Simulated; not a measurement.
HgF2 (1T monolayer) was relaxed with 5 functionals in a plane-wave code, cell and atoms free, the symmetry of the start kept (meshes: PBE 12×12×1, r2SCAN 12×12×1, PBEsol 12×12×1, LDA 12×12×1, HSE06 6×6×1). Values at 0 K without nuclear motion; spin polarisation is off, and the phase may be a hypothetical one.

The PBE result:
```xyz
3
Lattice="3.6891 0.0000 0.0000 -1.8445 3.1948 0.0000 0.0000 0.0000 28.0274" Properties=species:S:1:pos:R:3 pbc="T T F"
Hg    0.0000    0.0000    9.0000
F     0.0000    2.1299    9.9987
F     1.8445    1.0649    8.0013
```
Two periodic directions, a and b.

In-plane lattice: a = 3.689 Å, b = 3.689 Å, γ = 120.0°; thickness between the outer nuclei 2.00 Å. Around Hg lie 6 F at 2.35 Å; around F lie 3 Hg at 2.35 Å.

Question: What lattice does PBEsol give?

Answer: a = 3.624 Å; the area differs by -3.5 % from PBE's. Hg is surrounded by 6 F at 2.31 Å; F is surrounded by 3 Hg at 2.31 Å.

Question: What lattice does r2SCAN give?

Answer: a = 3.642 Å; the area differs by -2.6 % from PBE's. Hg has 6 F at 2.32 Å; F has 3 Hg at 2.32 Å.

Question: Held at the r2SCAN cell, what mean stress do LDA and PBE find, and does its sign point to their own minimum?

Answer: Yes. LDA -2.17 N/m, and its relaxed area is -3.4 % from r2SCAN's; PBE +1.85 N/m, and its relaxed area is +2.6 % from r2SCAN's. Compression counts positive, so a positive stress asks for a larger cell.

Cost: 7 timed runs behind this (inputs of 3 atoms) needed 4.8 to 64 s of wall time each (median 13 s), on 2 threads of AMD EPYC 7R13 (Zen 3), plus one NVIDIA H100 GPU for 5 of the runs. Of these: LDA single point, 4.8 s on 2 threads; HSE06 relaxation, 64 s on one NVIDIA H100 GPU, with 2 threads. The times give a sense of scale, and aren't a controlled comparison. The hosts were shared, so the times are rough. The program was a development build.
